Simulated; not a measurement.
**CuF: a single-point run**

Wanted: a converged single-point run for CuF, and a check of what comes out. The structure is shown as the input types it. The cell is built on a prototype (h-MgO type) and needn't be the phase found in nature.

Computed with an electronic-structure code (density functional or hybrid calculation with the settings of its input, plane waves (as first typed), unless a step's input says otherwise).

4 further runs of the same task are left out: 1 for a known fault of the program, 3 that didn't finish.

### 1 Starting point

The structure is hexagonal, space group P6_3/mmc (No. 194). The conventional cell has a = 3.509 Å, b = 3.509 Å, c = 5.083 Å, α = 90.00°, β = 90.00°, γ = 120.00°. Cu (site symmetry -6m2) has 3 F at 2.03 Å as nearest neighbours. F (site symmetry -6m2) is surrounded by 3 Cu at 2.03 Å.

Coordinates:

```
Cu F
1.0
     3.50866    0.00000    0.00000
    -1.75433    3.03859    0.00000
     0.00000    0.00000    5.08252
Cu F
2 2
Direct
  0.33333 0.66667 0.25000
  0.66667 0.33333 0.75000
  0.66667 0.33333 0.25000
  0.33333 0.66667 0.75000
```

### 2 The calculation

input.yaml reads:

```yaml
crystal:
  lattice:
    - [3.5086571495, 0.0, 0.0]
    - [-1.7543285748, 3.0385862246, 0.0]
    - [0.0, 0.0, 5.082519893]
  atoms:
    - { symbol: Cu, position: [0.3333333333, 0.6666666667, 0.25] }
    - { symbol: Cu, position: [0.6666666667, 0.3333333333, 0.75] }
    - { symbol: F, position: [0.6666666667, 0.3333333333, 0.25] }
    - { symbol: F, position: [0.3333333333, 0.6666666667, 0.75] }
kpoints:
  mp_grid: { grid: [6, 6, 2] }
hamiltonian:
  xc: hse06
scf:
  occupations: { method: fermi_dirac, width: 0.02 }
  n_extra_bands: 5
  max_iter: 50
output:
  forces: true
  stress: true
  eigenvalues: true
basis:
  ecutrho_ratio: 2
```

On the command line:

```bash
$ dft run input.yaml --threads 4 --pin off --max-ram 3686MiB --backend cpu --events-out ev --progress --plain --runs-dir out
```

Q: Will this input give a usable result? If not, why, and what should change?

The program finished normally, with warnings (cutoff below recommended, stress exchange threshold loose, stress scf threshold loose). Its log warns: «basis.ecutrho_ratio = 2 (ecutrho = 840 eV) is below the records' recommended 1680 eV»

The suspect setting: basis.ecutrho_ratio is 2. The grid or cutoff for the density and potential is too coarse for the wavefunction basis: a density holds Fourier components up to twice the waves' wavevector.

To check: delete basis.ecutrho_ratio (the default then holds).

Run times: two timed runs behind this (inputs of 4 atoms) took 21 s of wall time each, on 4 threads (processor not recorded). For example: HSE06 single point, 21 s. The program was a development build.
